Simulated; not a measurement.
Level of theory: DFT PBE, scalar-relativistic, plane waves, PAW. Settings: cutoff 420 eV, Γ-centred meshes spaced at most about 0.3 Å⁻¹, and about 0.25 Å⁻¹ or finer for metals (2π included), Gaussian smearing. No spin polarisation.

These are static total energies at zero pressure.

Two relaxed structures of Hf4Cl:

A. Space group Pm-3m (No. 221), cubic, a = 5.254 Å. Hf on a site of symmetry 4/mmm is surrounded by 2 Hf at 2.63 Å, 4 Cl at 3.71 Å and 8 Hf at 3.71 Å; Hf on a site of symmetry m-3m has 6 Hf at 2.63 Å; around Cl lie 12 Hf at 3.71 Å and 8 Hf at 4.55 Å.

B. Space group Pm-3m (No. 221), cubic, a = 4.764 Å. Hf on a site of symmetry 4/mmm is surrounded by 2 Cl at 2.38 Å and 12 Hf at 3.37 Å; Hf on a site of symmetry m-3m is surrounded by 12 Hf at 3.37 Å; Cl is surrounded by 6 Hf at 2.38 Å.

**Question.** Which arrangement of the elements on these sites is preferred, and by what margin?

**Answer.** B is lower, by 1.26 eV/atom. The two share one framework of sites and differ in which element sits where. A has space group Pm-3m (No. 221), 29.0 Å³/atom and no gap on its mesh; B has space group Pm-3m (No. 221), 21.6 Å³/atom and no gap. Counting Hf atoms around Cl (those within 1.25 times the shortest such distance or 1.15 times the sum of covalent radii; a plus sign parts nearer from farther groups; the shortest distance is added where it is long for a bond), A has Cl 12+8 from 3.7 Å and B has Cl 6. The denser one is the lower, and pressure would at first widen the difference. Both come from invented guesses.

Spin–orbit coupling, which can matter for Hf, is left out. A magnetic state wasn't ruled out in cells without spin, among them Pm-3m at 29.0 Å³/atom, Pm-3m at 21.6 Å³/atom.
